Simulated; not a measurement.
A trial structure of MoWS₄ was built thus: random cell by space group and Wyckoff sites (F-43m, No. 216). The dimensions are guesses.

```cif
data_structure
_symmetry_space_group_name_H-M 'P 1'
_symmetry_Int_Tables_number 1
_cell_length_a 5.8663
_cell_length_b 5.8663
_cell_length_c 5.8663
_cell_angle_alpha 60.000
_cell_angle_beta 60.000
_cell_angle_gamma 60.000
_cell_volume 142.75
loop_
_atom_site_label
_atom_site_type_symbol
_atom_site_fract_x
_atom_site_fract_y
_atom_site_fract_z
_atom_site_occupancy
Mo1 Mo 0.75000 0.75000 0.75000 1
W1 W 0.25000 0.25000 0.25000 1
S1 S 0.12375 0.12375 0.12375 1
S2 S 0.12375 0.12375 0.62874 1
S3 S 0.12375 0.62874 0.12375 1
S4 S 0.62874 0.12375 0.12375 1
```

All numbers below come from DFT PBE, scalar-relativistic, plane waves, PAW. Cutoff 420 eV, Gaussian smearing, Γ-centred meshes. Cell and atoms relax first on a coarse mesh and then on a finer one. In between, the cell is made exact in the group found at 0.06 Å. In metals the finer mesh still leaves noise of several meV/atom or more. The steps can't lower the symmetry of their start. Collinear spin, starting moments Mo 1.0 μB.

A guess keeps its type if space group and coordination stay and the shape of the cell changes little (axis ratios within about 15 %, angles within 6°); the volume may change.

Question: Will the relaxed cell still be of the starting type?

Answer: It keeps its type. The symmetry stays F-43m (No. 216). The volume per atom grows by 46.2 %, from 23.8 to 34.8 Å³. The shortest distance goes from 1.81 Å (W–S) to 2.20 Å (W–S). Counting neighbours within 15 % of an atom's shortest distance, the start has Mo 12, S 1, W 4 and the end Mo 12, S 1, W 4.

The last run used collinear spin, an 8×8×8 mesh for its 6-atom cell and Gaussian smearing of 0.10 eV. Weakly bound directions are ill-defined at this level, which has no dispersion term. These runs have no spin–orbit coupling, which can matter for W. Another magnetic order may lie lower. Symmetry constrained the relaxation, so the result can be a saddle point.

Wall times with 6 atoms in the input, where recorded: PBE single point, 9.9 s; PBE cell relaxation (2 runs), 62 s to 2.7 min each. They ran on one thread of AMD EPYC 7R43 (Zen 3). Launch command: `dft run input.yaml --threads 1 --pin off --max-ram 2560MiB --backend cpu --events-out ev --progress --plain --runs-dir out`. The times give a sense of scale, and aren't a controlled comparison. The hosts were shared, and the program was a development build.
